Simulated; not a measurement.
Structure relaxation of NaBF4

All numbers below come from an electronic-structure code, DFT PBE, scalar-relativistic, plane waves, PAW. Cutoff 420 eV, Γ-centred k mesh, Gaussian smearing, no spin polarisation in the final step.

The start is a random cell of NaBF4 with space group Amm2 (No. 38), drawn with lower limits on the distances.

```yaml
crystal:
  lattice:
    - [6.43229, 0.00000, 0.00000]
    - [0.00000, 3.22153, 2.14438]
    - [0.00000, -3.22153, 2.14438]
  atoms:
    - { symbol: Na, position: [0.50000, 0.00000, 0.00000] }
    - { symbol: B, position: [0.00000, 0.08233, 0.08233] }
    - { symbol: F, position: [0.25713, 0.45833, 0.20833] }
    - { symbol: F, position: [0.74287, 0.45833, 0.20833] }
    - { symbol: F, position: [0.25713, 0.20833, 0.45833] }
    - { symbol: F, position: [0.74287, 0.20833, 0.45833] }
```

Cell and atoms relax at zero pressure; the relaxation can't lower the symmetry of the start. After a coarse first stage the cell is made exact in the group found at 0.06 Å.

Energies over the elements count from the elements' standard structures at the same level (F₂ as a molecule), with no empirical corrections.

Task: Which crystal results?

Result: It keeps Amm2 (No. 38). Conventional cell: a = 5.072 Å, b = 5.144 Å, c = 5.889 Å. Na has 8 F at 2.44–2.52 Å; B is coordinated by 4 F at 1.49 Å; F is coordinated by 1 B at 1.49 Å.

Space group Amm2 (No. 38). a = 5.072 Å, b = 5.144 Å, c = 5.889 Å, α = 90.00°, β = 90.00°, γ = 90.00°
```json
{"atom": "Na", "site": "2b", "symmetry": "mm2", "x": "0.5000", "y": "0.5000", "z": "0.4880"}
{"atom": "B", "site": "2a", "symmetry": "mm2", "x": "0.0000", "y": "0.5000", "z": "0.7895"}
{"atom": "F", "site": "8f", "symmetry": "1", "x": "0.2082", "y": "0.7047", "z": "0.7845"}
```

Task: What are its volume, energy, density and gap?

Result: The volume per atom is 12.81 Å³, the density is 2.37 g/cm³ and the energy over the elements is -2.375 eV/atom. The gap on the 6×6×6 mesh is 5.34 eV.

The final run used a 6×6×6 mesh on its 6-atom cell and 0.02 eV smearing. Symmetry constrained the relaxation, so the result can be a saddle point.

Cost: 2 runs of about 5.2 core-minutes in all, on Arm Neoverse V1 (shared hosts).